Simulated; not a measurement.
Method: DFT PBE, scalar-relativistic, plane waves, PAW. Settings: cutoff 420 eV, Γ-centred meshes spaced at most about 0.3 Å⁻¹ (2π included), Gaussian smearing. No spin polarisation.

Formation energies are uncorrected and refer to the elements' standard structures at the same level. The references include grey tin.

Temperature and zero-point effects are left out. Larger cells and other orderings weren't all tried, so the list isn't exhaustive. Weakly bound directions are ill-defined at this level, which has no dispersion term. Kohn–Sham gaps at this level usually fall short of measured ones. The reference forms of S and Se are held partly by dispersion forces, which this level lacks.

A search for Sn₄SeS₃ gave 6 distinct relaxed structures. Coordination counts S or Se atoms around Sn (for each partner element, those within 1.25 times its shortest distance or 1.15 times the sum of covalent radii, where it is the nearest in units of that sum or under 1.3; the shortest distance is added where it exceeds 1.18 times the sum of covalent radii; a slash parts the counts of unlike sites). Cells relaxed within their symmetry can be saddle points.

**Question.** Which structure of Sn₄SeS₃ came out lowest?

**Answer.** The one with space group Pm (No. 6), reached from: S/Se ordered on a cell of SnSe. It has a = 4.514 Å, b = 4.064 Å, c = 11.507 Å, β = 90.0°, 26.4 Å³/atom, a gap of 0.82 eV on the mesh. Around Sn on its first site lie 2 S at 2.69 Å and 1 Se at 2.80 Å; Sn on its second site is surrounded by 1 S at 2.66 Å, 2 Se at 2.80 Å and 2 Se at 3.32 Å; Se has 3 Sn at 2.80 Å; S on its first site is surrounded by 3 Sn at 2.64–2.69 Å; 4 more sites not described. Its energy over the elements is −0.449 eV/atom. Whether it is stable depends on the other phases of the system, which aren't compared here. An observed structure of this formula, if there is one, may be missing.

```cif
data_structure
_symmetry_space_group_name_H-M 'Pm'
_symmetry_Int_Tables_number 6
_cell_length_a 4.5143
_cell_length_b 4.0644
_cell_length_c 11.5074
_cell_angle_alpha 90.000
_cell_angle_beta 90.040
_cell_angle_gamma 90.000
_cell_volume 211.14
loop_
_atom_site_label
_atom_site_type_symbol
_atom_site_symmetry_multiplicity
_atom_site_Wyckoff_symbol
_atom_site_fract_x
_atom_site_fract_y
_atom_site_fract_z
_atom_site_occupancy
Sn1 Sn 1 b 0.64329 0.50000 0.61392 1
Sn2 Sn 1 a 0.10557 0.00000 0.87516 1
Sn3 Sn 1 a 0.36855 0.00000 0.37953 1
Sn4 Sn 1 b 0.86535 0.50000 0.12527 1
Se1 Se 1 b 0.52721 0.50000 0.85305 1
S1 S 1 a 0.48172 0.00000 0.15417 1
S2 S 1 a 0.02399 0.00000 0.64664 1
S3 S 1 b 0.98430 0.50000 0.35226 1
```

**Question.** How much higher is the I4/mmm structure with 25.8 Å³/atom and coordination Sn 6 (reached from: Se and S ordered on rock salt sites)?

**Answer.** 40 meV/atom. Its gap on the mesh is 0.16 eV.

**Question.** How much higher is the R-3m structure with 25.7 Å³/atom and coordination Sn 6/6 from 2.9 Å (reached from: Se and S ordered on rock salt sites)?

**Answer.** 34 meV/atom. Its gap on the mesh is 0.23 eV.

Some types were kept out of the candidates beforehand, so the set may lack a known form.
